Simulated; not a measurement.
## Ag started on a Si site in α-quartz SiO2, 72 atoms, charge −3

All numbers come from an electronic-structure code (PAW, plane waves, no spin–orbit coupling) at the single k point (¼, ¼, ¼) without its symmetry partners. The atoms were relaxed with PBEsol in a fixed cell; other functionals are single points on those atoms unless said otherwise. The valence top and gap of the host come from its small cell on a dense mesh, with the band extrema sought between the mesh points, lined up by the mean potential, PBEsol gap 5.72 eV, HSE06 gap 7.67 eV. The charge correction uses an assumed dielectric constant of 4.5.

Relaxed structure:

```
Si Ag O
1.0
     9.90164    0.00000    0.00000
    -4.95082    8.57507    0.00000
     0.00000    0.00000   10.88588
Si Ag O
23 1 48
Direct
  0.24654 0.01331 0.18104
  0.20828 0.00946 0.67583
  0.22728 0.49445 0.17137
  0.23855 0.52638 0.65575
  0.72615 0.99437 0.17071
  0.73741 0.99543 0.66889
  0.74372 0.49158 0.15398
  0.73869 0.48017 0.65708
  0.01731 0.21936 0.32637
  0.01242 0.24172 0.81778
  0.99576 0.73612 0.33021
  0.98858 0.72063 0.83331
  0.53204 0.24666 0.33507
  0.49225 0.22593 0.82902
  0.47940 0.74073 0.34608
  0.48977 0.73828 0.83755
  0.27482 0.27489 0.00029
  0.26041 0.76663 0.00863
  0.25170 0.78353 0.51194
  0.76820 0.26121 0.98962
  0.78553 0.25571 0.49012
  0.74987 0.75180 0.00003
  0.74696 0.74687 0.50080
  0.31038 0.28055 0.52701
  0.22309 0.13625 0.09906
  0.14883 0.12901 0.66265
  0.19658 0.62329 0.10454
  0.19746 0.66836 0.63083
  0.71471 0.13183 0.09815
  0.71140 0.12413 0.59884
  0.69575 0.61561 0.10224
  0.70782 0.61470 0.60361
  0.37802 0.08360 0.28679
  0.35009 0.06240 0.78061
  0.34951 0.58278 0.28080
  0.35060 0.58142 0.78081
  0.85790 0.06448 0.27400
  0.87065 0.07338 0.77296
  0.87767 0.57626 0.25797
  0.86046 0.55495 0.77341
  0.52859 0.35550 0.43708
  0.43301 0.30858 0.92878
  0.41417 0.81764 0.44518
  0.42427 0.80167 0.94699
  0.94959 0.27757 0.44275
  0.92471 0.29486 0.91963
  0.90138 0.77990 0.42707
  0.90855 0.77874 0.93637
  0.15191 0.18458 0.34827
  0.13612 0.22143 0.90161
  0.12042 0.70644 0.40300
  0.12639 0.70972 0.90430
  0.66440 0.19818 0.37522
  0.62043 0.19429 0.89631
  0.61151 0.70854 0.40232
  0.61704 0.69844 0.89523
  0.06101 0.35705 0.21908
  0.07976 0.37465 0.71291
  0.07923 0.87604 0.23151
  0.05864 0.84619 0.72614
  0.59035 0.34070 0.20261
  0.57814 0.34418 0.71595
  0.56135 0.86881 0.23349
  0.57367 0.87452 0.73516
  0.30727 0.43292 0.07076
  0.31827 0.51346 0.53665
  0.29815 0.92515 0.07844
  0.26918 0.94755 0.55753
  0.81041 0.43177 0.04297
  0.81517 0.41698 0.55645
  0.77602 0.90860 0.06603
  0.78591 0.90519 0.57163
```

Chemical potentials μ are those of reference phases of the elements at zero temperature by the same functional (the usual solids, diamond for C, grey Sn, and the molecules H2, N2, O2, F2, Cl2, Br2 and S8).

| functional | E(defect) − E(host) − Σ nμ + q·E_VBM (eV) | monopole (eV) | alignment (eV) | formation energy at E_F = VBM (eV) | moment (μB) | wall time, shared host |
| --- | --- | --- | --- | --- | --- | --- |
| PBEsol | 19.60 | 4.19 | -0.82 | 22.97 | 0 (no spin) | 18 s on NVIDIA GB300 (relaxation) |

Q: Estimate the formation energy and moment that HSE06 gives on these atoms.

A: 27.20 eV at E_F = VBM (23.80 eV before the monopole term 4.19 eV and the alignment -0.79 eV), moment 0 (no spin).

HSE06 one-electron levels near the gap (the ten most localised at most), from the host's valence top, not corrected for the charge's images:

| level (eV) | spin | filling | atoms sharing it | element of the atom with most weight |
| --- | --- | --- | --- | --- |
| 0.36 | both | 2.00 | 4.5 | O |
| 0.61 | both | 2.00 | 4.8 | O |
| 0.73 | both | 2.00 | 4.5 | O |
| 1.18 | both | 2.00 | 5.4 | O |
| 1.72 | both | 2.00 | 2.6 | O |
| 2.31 | both | 2.00 | 2.1 | Ag |
| 2.59 | both | 2.00 | 2.2 | Ag |
| 3.00 | both | 2.00 | 2.3 | Ag |
| 3.16 | both | 2.00 | 2.6 | Ag |
| 3.74 | both | 2.00 | 2.6 | Ag |

All elements are taken at their own reference at once; growth conditions shift these energies, within the limits that competing phases set.

One k point and a cell of this size can leave errors of several tenths of an eV in such numbers.

The filled levels fit Ag(I) on a Si(IV) site: five Ag-dominated states, from 2.31 to 3.74 eV, match a full 4d shell, and their spread over more than two atoms points to mixing with O 2p, probably antibonding. The O-dominated levels below them are plausibly lone pairs of the oxygens that lost a Si neighbour, raised by the repulsion of the excess negative charge.

The high formation energy of 27.20 eV reflects the loss of strong Si–O bonds, for which weaker Ag–O contacts compensate poorly, and the cost of placing three electrons taken from the valence top into levels well above it. That cost falls three times as fast as the Fermi level rises, so the value at the valence top is the least favourable case for this charge state. The increase from PBEsol to HSE06 probably stems largely from a deeper hybrid valence top, counted once per added electron. Without the other charge states, the results don't show whether Ag acts as a triple acceptor here.
